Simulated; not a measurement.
**TiO under strain — coordination and ⁴⁹Ti quadrupole coupling**

Cell: a COD entry, relaxed with PBE at fixed cell and then changed (z stretched by 2 %, ions relaxed).

```xyz
10
Lattice="4.6700 -2.0710 0.0000 4.6700 2.0710 0.0000 -1.7636 0.0000 5.6948" Properties=species:S:1:pos:R:3 pbc="T T T"
Ti   -0.8818    0.0000    2.8474
Ti    2.8529    0.0000    0.9913
Ti    4.7236    0.0000    4.7035
Ti    2.1053    0.0000    3.8519
Ti    5.4712    0.0000    1.8429
O     1.0043    0.0000    1.9841
O     6.5721    0.0000    3.7106
O     0.1609    0.0000    4.7291
O     7.4156    0.0000    0.9656
O     4.6700    0.0000    0.0000
```

Atom numbers follow the list; atoms alike are taken as one site, whose name carries the number of the first.

The numbers come from a DFT calculation (PBE, plane waves and PAW, scalar-relativistic, collinear spin, 420 eV cutoff, Γ-centred 10×10×7 k-points, Fermi–Dirac smearing 0.05 eV). Start moments as typed (μB): 2 on each Ti, none on the rest.

Q(⁴⁹Ti) = 247.0 mb.

Problem. Order the Ti environments from the weakest to the strongest quadrupole coupling.
A. Ti4: 5 O at 2.01–2.17 Å
B. Ti2: 5 O at 2.07–2.17 Å
C. Ti1: 4 O at 2.07–2.15 Å

Solution. B (10.9 MHz, η = 0.59), A (23.9 MHz, η = 0.00), C (44.0 MHz, η = 0.58).

With no gap above 0.1 eV, as in a metal, the gradients converge slowly in k; expect changes of a tenth or more on a denser mesh. Semilocal functionals can leave a metal where correlation in the d or f shell opens a gap in the real compound, and that would change the values at and beside Ti. The start moments die out, and the run ends without spin.

The run behind this (10 atoms in its input) took 99 s (wall time) on 4 threads of Intel Xeon 6975P-C (Granite Rapids), with a peak memory of 2.3 GiB. Command: `dft run input.yaml --threads 4 --pin off --max-ram 8192MiB --backend cpu --events-out ev --progress --plain --runs-dir out`. The host was shared with other jobs. The program was a development build.
